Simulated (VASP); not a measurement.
# Ru: relaxation of the atoms, by relaxation method

Ru, slab, 12 atoms in the cell. PBE, relaxation of the atoms; PAW potentials Ru_pv (PBE set).

| Relaxation method | Ionic steps | Electronic steps | Largest force left (eV/Å) |
|---|---|---|---|
| conjugate gradient, POTIM 0.5 | 21 | 256 | 0.0179 |
| quasi-Newton, POTIM 0.5 | 11 | 153 | 0.0149 |
| damped dynamics, POTIM 0.2, SMASS 0.4 | 26 | 323 | 0.0111 |

## Input of the first row

INCAR:
```
SYSTEM = Ru
ALGO     = Normal         ! electronic algorithm
EDIFF    = 1E-6           ! SCF threshold, eV
EDIFFG   = -0.02          ! ionic threshold
ENCUT    = 300            ! plane-wave cutoff, eV
IBRION   = 2              ! ionic algorithm
ISIF     = 2              ! what is computed and relaxed
ISMEAR   = 1              ! smearing method
KPAR     = 8            
LASPH    = .True.         ! aspherical terms in the spheres
LCHARG   = .False.        ! write CHGCAR
LREAL    = .False.        ! projectors in reciprocal space
LWAVE    = .False.        ! write WAVECAR
NELM     = 100            ! most SCF steps
NSW      = 150            ! ionic steps
POTIM    = 0.5            ! step
PREC     = Normal         ! precision mode
SIGMA    = 0.1            ! smearing width, eV
```

KPOINTS:
```
k-points
0
Gamma
  9 5 1
```

POSCAR:
```
Ru
1.0
    2.7057993342      0.0000000000      0.0000000000
   -1.3528996672      4.8811556150      0.0000000000
    0.0000000000      0.0000000000     25.6206360771
Ru
12
Selective dynamics
Direct
    0.7882470000      0.5764940000      0.2927330000  F F F
    0.0574520000      0.1149050000      0.3061050000  F F F
    0.4034800000      0.8069600000      0.3729650000  F F F
    0.6726850000      0.3453710000      0.3863370000  F F F
    0.0187130000      0.0374260000      0.4531980000  F F F
    0.2879190000      0.5758370000      0.4665700000  F F F
    0.6121000000      0.2642420000      0.5334520000  T T T
    0.9052790000      0.8246710000      0.5495250000  T T T
    0.1663540000      0.4715460000      0.6131900000  T T T
    0.5090910000      0.0398020000      0.6276220000  T T T
    0.9107480000      0.7130410000      0.6928740000  T T T
    0.1905120000      0.2764150000      0.7090600000  T T T
```

Commands:
```
cat potpaw_PBE.64/Ru_pv/POTCAR > POTCAR
mpirun -np 8 vasp_std > vasp.out
```

Changes of the last row against the first:
```
- IBRION = 2
- POTIM = 0.5
+ IBRION = 3
+ POTIM = 0.2
+ SMASS = 0.4
```

VASP 6.6.1 took 568 s on 8 cores (Intel Xeon 6975P-C (Granite Rapids)), a shared host.
